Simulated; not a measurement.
Input and command of a calculation (plane waves; scalar-relativistic PAW potentials unless the input names others):

```yaml
crystal:
  lattice:
    - [4.6479979437, 0.0, 0.0]
    - [-2.3239989719, 4.025284296, 0.0]
    - [0.0, 0.0, 8.0401160749]
  atoms:
    - { symbol: Ge, position: [0.0, 0.0, 0.25] }
    - { symbol: Ge, position: [0.0, 0.0, 0.75] }
    - { symbol: Ge, position: [0.3333333333, 0.6666666667, 0.5779157995] }
    - { symbol: Ge, position: [0.6666666667, 0.3333333333, 0.0779157995] }
    - { symbol: Ge, position: [0.3333333333, 0.6666666667, 0.9220842005] }
    - { symbol: Ge, position: [0.6666666667, 0.3333333333, 0.4220842005] }
    - { symbol: Pt, position: [0.3333333333, 0.6666666667, 0.25] }
    - { symbol: Pt, position: [0.6666666667, 0.3333333333, 0.75] }
basis:
  ecutwfc: 420
kpoints:
  mp_grid: { grid: [12, 12, 6] }
hamiltonian:
  xc: pbe
scf:
  max_iter: 75
output:
  forces: true
  eigenvalues: true
  stress: true
```

```bash
dft run input.yaml --threads 1 --pin off --max-ram 2560MiB --backend cpu --events-out ev --progress --plain --runs-dir out
```

What is wrong with this input?

The program refuses it, because of no occupation method (scf.occupations: {"method": "gaussian", "width": 0.1} → not typed). With the sound run's settings it is accepted.

Abridged log:
```
Error: YAML parse error: `scf.occupations.method` is required: fixed only where the cell keeps a band gap throughout the run, explicit beside scf.occupations.values (under evaluate: without them), else a smearing such as fermi_dirac (scf.occupations.width is optional; its entry in the input reference gives the default)
```